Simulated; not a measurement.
All numbers below come from DFT PBE, scalar-relativistic, plane waves, PAW. Cutoff 420 eV, Γ-centred meshes of about 0.25 Å⁻¹ or finer for metals and 0.3 Å⁻¹ for insulators (2π included), Gaussian smearing. No spin polarisation.

All energies are static (0 K, no zero-point motion).

Two forms of BiAs were relaxed alike.

A.

Space group Fmm2 (No. 42). a = 6.023 Å, b = 12.353 Å, c = 6.195 Å, α = 90.00°, β = 90.00°, γ = 90.00°
| atom | site | symmetry | x | y | z |
| --- | --- | --- | --- | --- | --- |
| Bi | 8c | m.. | 0.0000 | 0.3598 | 0.6931 |
| As | 8c | m.. | 0.0000 | 0.3730 | 0.1465 |

B.

Space group P6_3/mmc (No. 194). a = 4.177 Å, b = 4.177 Å, c = 7.415 Å, α = 90.00°, β = 90.00°, γ = 120.00°
```json
{"atom": "Bi", "site": "2a", "symmetry": "-3m.", "x": "0.0000", "y": "0.0000", "z": "0.0000"}
{"atom": "As", "site": "2c", "symmetry": "-6m2", "x": "0.3333", "y": "0.6667", "z": "0.2500"}
```

Question: Which form is favoured at zero pressure, and by what margin per atom?

Answer: A is lower, by 27 meV/atom. A has space group Fmm2 (No. 42), 28.8 Å³/atom and no gap on its mesh; B has the nickel arsenide type, space group P6_3/mmc (No. 194), 28.0 Å³/atom and no gap. Counting As atoms around Bi (those within 1.25 times the shortest such distance or 1.15 times the sum of covalent radii; a plus sign parts nearer from farther groups), A has Bi 4+1 and B has Bi 6. Even the lower one lies +0.06 eV/atom against the reference forms of the elements (uncorrected), so neither is stable at this level. In A, around Bi lie 4 As at 2.81–3.03 Å, 1 As at 3.39 Å and 1 Bi at 3.46 Å; around As lie 4 Bi at 2.81–3.03 Å, 1 As at 3.14 Å and 1 Bi at 3.39 Å. In B, around Bi lie 6 As at 3.04 Å; As is surrounded by 6 Bi at 3.04 Å. Both come from trial cells of a structure search, whose lowest cell (P2_13, 28.9 Å³/atom) lies 39 meV/atom below the lower of the two.

The k mesh leaves some 4 meV/atom of noise in the energy of each metallic cell. These runs have no spin–orbit coupling, which can matter for Bi. Cells relaxed within their symmetry can be saddle points. Some structure types and database cells were kept out of the candidates from the start, so a known form may be missing.

Timing: 3 of the runs behind this (PBE cell relaxation; inputs of 4 to 8 atoms) took 42 s to 9.7 min of wall time each, on one thread of Intel Xeon at 2.3 GHz. Launch command: `dft run input.yaml --threads 1 --pin off --max-ram 2560MiB --backend cpu --events-out ev --progress --plain --runs-dir out`. The hosts were shared with other jobs. The program was a development build.
